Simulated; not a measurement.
**Calculated electric field gradients for Te₄Mo₃ at a changed volume**

The cell is a diffraction structure from the COD, relaxed with PBE at fixed cell and then changed (volume scaled by 0.94, ions relaxed).

Space group R-3:H (No. 148); a = 9.9712, c = 11.4357 Å, γ = 120.00°.

| site | Wyckoff | site symmetry | x | y | z |
| --- | --- | --- | --- | --- | --- |
| Te1 | 6c | 3. | 0.0000 | 0.0000 | 0.2991 |
| Te3 | 18f | 1 | 0.2897 | 0.3262 | 0.5821 |
| Mo | 18f | 1 | 0.5232 | 0.3543 | 0.4349 |

One atom of each set is listed; the run and its k-mesh use a cell of 14 atoms with edges of 6.90, 6.90, 6.90 Å.

Level of theory: DFT, PBE, plane waves and PAW, scalar-relativistic, 420 eV cutoff, Γ-centred 5×5×5 k-points, Fermi–Dirac smearing 0.05 eV.

C_Q = eQV_zz/h, which is 24.18 MHz for Q = 1 b and V_zz = 10²¹ V/m²; η = (V_xx − V_yy)/V_zz. ν_Q = 3|C_Q|/[2I(2I − 1)].

Mo-95: I = 5/2, Q = -22.00 mb. Nuclear quadrupole moments: year-2017 set (Pyykkö).

```tsv
site	atoms	first shell	C_Q (MHz)	η	ν_Q (MHz)
Mo	6	4 Mo at 2.68–2.79 Å, 5 Te at 2.70–2.78 Å	-2.31	0.48	0.346
```

Te has no stable isotope with a ground-state quadrupole moment in the table, so these sites are left out.

With no gap above 0.1 eV, as in a metal, the gradients converge slowly in k; expect changes of a tenth or more on a denser mesh. Without spin–orbit coupling the gradients at and beside Te can be off by some per cent, at some sites by more. At this changed cell the PBE pressure is 6 GPa.

The relaxation (6 steps) took 42 s of wall time (2.6 min of CPU time) and 1.7 GiB at its peak, on 4 threads of Intel Xeon 6975P-C (Granite Rapids) (x86_64; 16 cores open to the job, memory cap 8.0 GiB, no GPU), a shared host with a load of 0.1 a core.
